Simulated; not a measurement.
# TiO2: start and end of a relaxation

The guess for TiO2 was made by a generator: species swapped into a sheet modelled on a layer of HgO2, with Ti on the Hg sites. The dimensions are guesses.

The sheet is periodic along a and b; c holds vacuum. Symmetry isn't written into the files.

start.cif

```cif
data_structure
_symmetry_space_group_name_H-M 'P 1'
_symmetry_Int_Tables_number 1
_cell_length_a 3.4528
_cell_length_b 3.4528
_cell_length_c 19.0000
_cell_angle_alpha 90.000
_cell_angle_beta 90.000
_cell_angle_gamma 90.000
_cell_volume 226.51
loop_
_atom_site_label
_atom_site_type_symbol
_atom_site_fract_x
_atom_site_fract_y
_atom_site_fract_z
_atom_site_occupancy
Ti1 Ti 0.00000 0.00000 0.50000 1
O1 O 0.00000 0.00000 0.62021 1
O2 O 0.00000 0.00000 0.37979 1
```

Level of theory: DFT PBE, scalar-relativistic, plane waves, PAW. Cutoff 420 eV, Gaussian smearing, Γ-centred meshes. In-plane cell and atoms relax first on a coarse mesh and then on a finer one. In metals the finer mesh still leaves noise of several meV/atom or more. The steps can't lower the symmetry of their start. Collinear spin, starting moments Ti 1.0 μB.

end.cif

```cif
data_structure
_symmetry_space_group_name_H-M 'P 1'
_symmetry_Int_Tables_number 1
_cell_length_a 3.6280
_cell_length_b 3.6280
_cell_length_c 32.9360
_cell_angle_alpha 90.000
_cell_angle_beta 90.000
_cell_angle_gamma 90.000
_cell_volume 433.52
loop_
_atom_site_label
_atom_site_type_symbol
_atom_site_fract_x
_atom_site_fract_y
_atom_site_fract_z
_atom_site_occupancy
Ti1 Ti 0.00000 0.00000 0.28844 1
O1 O 0.00000 0.00000 0.34025 1
O2 O 0.00000 0.00000 0.23663 1
```

The symmetry stays p4/mmm (No. 61). The area per atom grows by 10.4 %, from 4.0 to 4.4 Å². The shortest distance goes from 2.28 Å (Ti–O) to 1.71 Å (Ti–O). The energy falls by about 1.3 eV/atom (the start's value is from the coarse mesh). The program sets the height of the box itself, so the height of the cell differs between start and end.

For TiO2, the layer group is p4/mmm (No. 61), the in-plane cell is a = 3.628 Å, b = 3.628 Å, γ = 90.0° and the area per atom is 4.39 Å². The thickness between the outermost nuclei is 3.41 Å and the formation energy is −0.31 eV/atom. The gap on the 14×14×1 mesh of the 3-atom cell is 0 eV (a metal), the net moment per atom is 0.09 μB and the moment by site is Ti 0.2; O -0.3 (×2) μB.

Energies over the elements count from the elements' standard structures at the same level (O₂ as a molecule), with no fitted energy shifts. It lies below the elements, which doesn't yet make it stable against other compounds or structures.

The last run used collinear spin and Gaussian smearing of 0.10 eV. In such compounds of Ti a zero gap at this level may well be an artefact, since no Hubbard U is applied. Another magnetic order may lie lower. Symmetry constrained the relaxation, so the result can be a saddle point. In all, the 3 runs took 8.9 min on 1 thread of AMD EPYC 7R43 64-Core Processor (Zen 3), on a shared host. Site moments count only spheres around the atoms; the net moment includes the space between them.
